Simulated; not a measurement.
Al started on a Li site and Al started on a Li site, 8.78 Å apart on the ideal sites in rocksalt LiCl, 64 atoms, charge 0

All numbers come from an electronic-structure code (PAW, plane waves, no spin–orbit coupling) at the single k point (¼, ¼, ¼) without its symmetry partners. The atoms were relaxed with PBEsol in a fixed cell; other functionals are single points on those atoms unless said otherwise. The valence top and gap of the host come from its small cell on a dense mesh, with the band extrema sought between the mesh points, lined up by the mean potential, PBEsol gap 6.34 eV, HSE06 gap 7.95 eV.

Cell: a = 10.133 Å, b = 10.133 Å, c = 10.133 Å, α = 90.00°, β = 90.00°, γ = 90.00°.

Nearest atoms after relaxation, from the placed atom (for vacancies from the middle of the vacant sites): Cl at 2.73 Å, Cl at 2.73 Å, Cl at 2.73 Å, Cl at 2.73 Å, Cl at 2.73 Å, Cl at 2.73 Å.

Chemical potentials μ are those of reference phases of the elements at zero temperature by the same functional (the usual solids, diamond for C, grey Sn, and the molecules H2, N2, O2, F2, Cl2, Br2 and S8).

| functional | E(defect) − E(host) − Σ nμ + q·E_VBM (eV) | monopole (eV) | alignment (eV) | formation energy at E_F = VBM (eV) | moment (μB) | wall time, shared host |
| --- | --- | --- | --- | --- | --- | --- |
| PBEsol | 8.24 | 0.00 | 0.00 | 8.24 | 0 (no spin) | 24 s on 8 threads of Neoverse-V2 (relaxation) |
| HSE06 | 9.01 | 0.00 | 0.00 | 9.01 | 0 (no spin) | 2.4 min on 8 threads of Neoverse-V2 |

HSE06 one-electron levels near the gap (the ten most localised at most), from the host's valence top:

| level (eV) | spin | filling | atoms sharing it | element of the atom with most weight |
| --- | --- | --- | --- | --- |
| -0.06 | both | 2.00 | 31.1 | spread |
| -0.01 | both | 2.00 | 29.0 | spread |
| 3.81 | both | 2.00 | 7.0 | Al |
| 3.92 | both | 2.00 | 7.0 | Al |
| 7.85 | both | 0.00 | 19.4 | spread |
| 8.00 | both | 0.00 | 14.9 | Al |
| 8.00 | both | 0.00 | 14.9 | Al |
| 8.07 | both | 0.00 | 13.4 | Al |
| 8.24 | both | 0.00 | 10.5 | Al |
| 8.24 | both | 0.00 | 10.5 | Al |

All elements are taken at their own reference at once; growth conditions shift these energies, within the limits that competing phases set.

One k point and a cell of this size can leave errors of several tenths of an eV in such numbers.
